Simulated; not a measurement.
An ordered 4-atom cell of CdHgTe2 on the zincblende lattice (P-4m2) at its r2SCAN geometry. The base run uses HSE06 on a modest mesh; each further run changes one setting, sensibly or not. Doubtful ones may also carry a cap on iterations. All numbers are computed, and spin polarisation is off unless an edit sets a moment.

Base input:
```yaml
crystal:
  lattice:
    - [4.6483207043, 0.0, 0.0]
    - [0.0, 4.6483207043, 0.0]
    - [0.0, 0.0, 6.5494635341]
  atoms:
    - { symbol: Cd, position: [0.0, 0.0, 0.0] }
    - { symbol: Te, position: [0.0, 0.5, 0.2488625337] }
    - { symbol: Hg, position: [0.5, 0.5, 0.5] }
    - { symbol: Te, position: [0.5, 0.0, 0.7511374663] }
kpoints:
  mp_grid: { grid: [4, 4, 2] }
hamiltonian:
  xc: hse06
scf:
  occupations: { method: fermi_dirac, width: 0.02 }
  n_extra_bands: 5
output:
  forces: true
  stress: true
  eigenvalues: true
  write_density: true
  write_potential: true
  elf: true
  volumetric_format: npy
```

Base results:
```
Basis set: ecut = 420 eV, 2757 PW (Γ)
Symmetry: 8 space group operations
Space group: P-4m2 (ITA 115)
k-points: 12 of 32
Exchange kernel: α = 0.2500, screened, ω = 0.2079 Å⁻¹, Wigner–Seitz truncation, v(0) = 1029.7547 eV·Å³, q-mesh 4×4×2
hybrid SCF converged: 2 outer / 11 inner (+8 warm-up)
Free energy (F): -36045.145495 eV
Fermi energy:    7.351449 eV
--- Forces (eV/Å), atoms counted from 1 ---
  atom   1  Cd      0.00000      0.00000      0.00000
  atom   2  Te      0.00000      0.00000      0.03460
  atom   3  Hg      0.00000      0.00000      0.00000
  atom   4  Te      0.00000      0.00000    -0.03460
--- Stress (GPa, compression-positive) ---
        0.053143       0.000000       0.000000
        0.000000       0.053143       0.000000
        0.000000       0.000000      -0.117240
  P = ⅓ Tr σ = -0.0037 GPa (-0.037 kbar)
--- Band table (eV; the first three rows and the last of 12) ---
  k-point 0: bands = […, 2.0024, 4.9259, 4.9259, 7.0040, 7.0040, 7.0056, 7.6763, 10.0749, 10.3048, 12.2802, …]
  k-point 1: bands = […, 3.5060, 4.3959, 5.6671, 5.6671, 5.9528, 5.9528, 9.8096, 10.5223, 10.9077, 10.9529, …]
  k-point 2: bands = […, 2.0447, 4.2640, 4.7470, 5.2763, 6.1819, 6.7856, 9.3189, 10.4353, 11.9222, 12.2049, …]
  k-point 11: bands = […, 1.6830, 2.4825, 4.5231, 4.5860, 4.6252, 4.6252, 11.1132, 11.8946, 12.4107, 12.4107, …]
```
The gap over this mesh is 0.671 eV.

Command: `dft run input.yaml --threads 4 --pin off --max-ram 3686MiB --backend cpu --events-out ev --progress --plain --runs-dir out`. Wall time 58 s on 4 threads of Arm Neoverse N1 (shared host); peak host memory 2 GiB.

Problem. What happens with this change?
```yaml
scf:
  exx: { ecutfock_ratio: 1 }
```

Solution. The free energy moves by +57 meV an atom, the mean stress by 0.0 GPa and the gap on the mesh by -0.002 eV (to 0.669). 
Lines that differ from the base's log, and the results:
```
hybrid SCF converged: 2 outer / 11 inner (+8 warm-up)
Free energy (F): -36044.917835 eV
Fermi energy:    7.350890 eV
--- Forces (eV/Å), atoms counted from 1 ---
  atom   1  Cd      0.00000      0.00000      0.00000
  atom   2  Te      0.00000      0.00000      0.03473
  atom   3  Hg      0.00000      0.00000      0.00000
  atom   4  Te      0.00000      0.00000    -0.03473
--- Stress (GPa, compression-positive) ---
        0.050383       0.000000       0.000000
        0.000000       0.050383       0.000000
        0.000000       0.000000      -0.120104
  P = ⅓ Tr σ = -0.0064 GPa (-0.064 kbar)
```

Problem. These lines are set or replaced. What follows?
```yaml
kpoints:
  mp_grid: { grid: [4, 4, 4] }
```

Solution. The free energy moves by -2.8 meV an atom, the mean stress by 0.0 GPa and the gap on the mesh by -0.010 eV (to 0.661). The difference shows how far the base mesh is converged.
```
k-points: 18 of 64 (time reversal used)
Exchange kernel: α = 0.2500, screened, ω = 0.2079 Å⁻¹, Wigner–Seitz truncation, v(0) = 1044.6687 eV·Å³, q-mesh 4×4×4
hybrid SCF converged: 2 outer / 11 inner (+9 warm-up)
Free energy (F): -36045.156801 eV
Fermi energy:    7.348367 eV
--- Forces (eV/Å), atoms counted from 1 ---
  atom   1  Cd      0.00000      0.00000      0.00000
  atom   2  Te      0.00000      0.00000      0.03498
  atom   3  Hg      0.00000      0.00000      0.00000
  atom   4  Te      0.00000      0.00000    -0.03498
--- Stress (GPa, compression-positive) ---
        0.073086       0.000000       0.000000
        0.000000       0.073086       0.000000
        0.000000       0.000000      -0.096051
  P = ⅓ Tr σ = 0.0167 GPa (0.167 kbar)
```

Problem. These lines are set or replaced. What follows?
```yaml
hamiltonian:
  xc: pbe0
```

Solution. The mean stress moves by -0.1 GPa and the gap on the mesh by +0.603 eV (to 1.274). It's another functional on the same cell, so totals aren't comparable.
```
hybrid SCF converged: 4 outer / 21 inner (+8 warm-up)
Free energy (F): -36039.876913 eV
Fermi energy:    7.329949 eV
--- Forces (eV/Å), atoms counted from 1 ---
  atom   1  Cd      0.00000      0.00000      0.00000
  atom   2  Te      0.00000      0.00000      0.03268
  atom   3  Hg      0.00000      0.00000      0.00000
  atom   4  Te      0.00000      0.00000    -0.03268
--- Stress (GPa, compression-positive) ---
       -0.058731       0.000000       0.000000
        0.000000      -0.058731       0.000000
        0.000000       0.000000      -0.218363
  P = ⅓ Tr σ = -0.1119 GPa (-1.119 kbar)
--- Band table (eV; the first three rows and the last of 12) ---
  k-point 0: bands = […, 1.5829, 4.5477, 4.5477, 6.6791, 6.6791, 6.6835, 7.9573, 10.4119, 10.6205, 12.6197, …]
  k-point 1: bands = […, 3.1194, 4.0116, 5.3058, 5.3058, 5.5959, 5.5959, 10.1520, 10.8665, 11.2323, 11.2735, …]
  k-point 2: bands = […, 1.6274, 3.8689, 4.3854, 4.9052, 5.8380, 6.4520, 9.6351, 10.7691, 12.2644, 12.5508, …]
  k-point 11: bands = […, 1.2656, 2.0625, 4.1330, 4.1945, 4.2366, 4.2366, 11.4934, 12.2711, 12.7541, 12.7541, …]
```

Spin-orbit coupling is left out; in compounds of Pb, Bi, Tl or Hg it can lower a gap by up to about 1 eV, split its edges or invert the bands.

The program warns that its thresholds are loose for a hybrid's stress.

The meshes of the hybrids are coarse, so their gaps aren't converged to the digits shown.
